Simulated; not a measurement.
This Al3CrN4 structure is the end of a relaxation. The cell was found from a structure generator's guess, not taken from experiment.

Computed with an electronic-structure code, DFT PBE, scalar-relativistic, plane waves, PAW. Cutoff 420 eV, Γ-centred mesh, Gaussian smearing, collinear spin.

```
Al Cr N
1.0
     2.90199    0.00000    0.00000
     0.00000    2.90199    0.00000
     0.00000    0.00000    8.19624
Al Cr N
3 1 4
Cartesian
  0.0000 0.0000 6.1556
  1.4510 1.4510 0.0000
  0.0000 0.0000 2.0407
  1.4510 1.4510 4.0981
  0.0000 0.0000 0.0000
  1.4510 1.4510 2.0184
  0.0000 0.0000 4.0981
  1.4510 1.4510 6.1779
```

Energies over the elements count from the elements' standard structures at the same level (N₂ as a molecule), with no fitted energy shifts.

Q: What space group does it have?

A: P4/mmm (No. 123), with Al and Cr ordered on rock salt sites. Conventional cell: a = 2.902 Å, c = 8.196 Å. Al on a site of symmetry 4mm has 6 N at 2.04–2.06 Å; Al on a site of symmetry 4/mmm is surrounded by 6 N at 2.02–2.05 Å; Cr is surrounded by 6 N at 2.05–2.08 Å; N on a site of symmetry 4/mmm has 6 Al at 2.04–2.05 Å; 2 more sites not described.

Q: What is its formation energy per atom?

A: −0.97 eV/atom.

Q: Is it a metal?

A: Yes, bands cross the Fermi level on the 14×14×6 mesh.

Q: Which magnetic moments does it keep?

A: 0.36 μB per atom net, the space between the atoms included; by site: Cr 2.3 μB.

The last run used collinear spin, a 14×14×6 mesh (in the run's order of axes) for its 8-atom cell and Gaussian smearing of 0.10 eV. Another magnetic order may lie lower. A structure relaxed within its symmetry needn't be a true minimum. Another cell of Al3CrN4 relaxed alike, in P-4m2, lies 50 meV/atom lower, so this cell isn't the stable form at this level.

Wall times with 8 atoms in the input, where recorded: PBE single point, 33 s; PBE cell relaxation (3 runs), 2.2 to 7.6 min each. They ran on one thread of Intel Xeon at 2.5 GHz (Skylake/Cascade Lake). Launch command: `dft run input.yaml --threads 1 --pin off --max-ram 2560MiB --backend cpu --events-out ev --progress --plain --runs-dir out`. This isn't a like-for-like benchmark. The hosts were shared, so the times are rough. The program was a development build.
